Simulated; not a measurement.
Theory: DFT PBE, scalar-relativistic, plane waves, PAW. All cells share a 420 eV cutoff and Γ-centred k meshes spaced at most about 0.3 Å⁻¹ (about 0.25 or finer for metals, 2π included). No spin polarisation.

All energies are static (0 K, no zero-point motion).

Two relaxed structures of Cd₄Sb₂O:

A.

```
Cd Sb O
1.0
    -3.20949    3.20949    4.18528
     3.20949   -3.20949    4.18528
     3.20949    3.20949   -4.18528
Cd Sb O
4 2 1
Cartesian
  1.5995 -1.5995 4.1853
  1.5995 1.5995 4.1853
  1.6100 1.6100 0.0000
  -1.5995 1.5995 4.1853
  0.0000 3.2095 2.0926
  3.2095 0.0000 2.0926
  0.0000 0.0000 0.0000
```

B.

```
Cd Sb O
1.0
    -2.31283    2.31283    8.01052
     2.31283   -2.31283    8.01052
     2.31283    2.31283   -8.01052
Cd Sb O
4 2 1
Direct
  0.25000 0.75000 0.50000
  0.75000 0.25000 0.50000
  0.50000 0.00000 0.50000
  0.00000 0.50000 0.50000
  0.36427 0.36427 0.00000
  0.63573 0.63573 0.00000
  0.00000 0.00000 0.00000
```

**Question.** Which is lower in energy, and by how much?

**Answer.** B is lower, by 69 meV/atom. A has space group I4/mmm (No. 139), 24.6 Å³/atom and no gap on its mesh; B has space group I4/mmm (No. 139), 24.5 Å³/atom and no gap. Counting Cd or Sb atoms around O (for each partner element, those within 1.25 times its shortest distance or 1.15 times the sum of covalent radii, where it is the nearest in units of that sum or under 1.3), A and B both have O 4. Both come from invented guesses.

Spin–orbit coupling, which can matter for Sb, is left out. The zero gap of I4/mmm at 24.6 Å³/atom may come from the functional, which often closes small gaps. Cells relaxed within their symmetry can be saddle points.
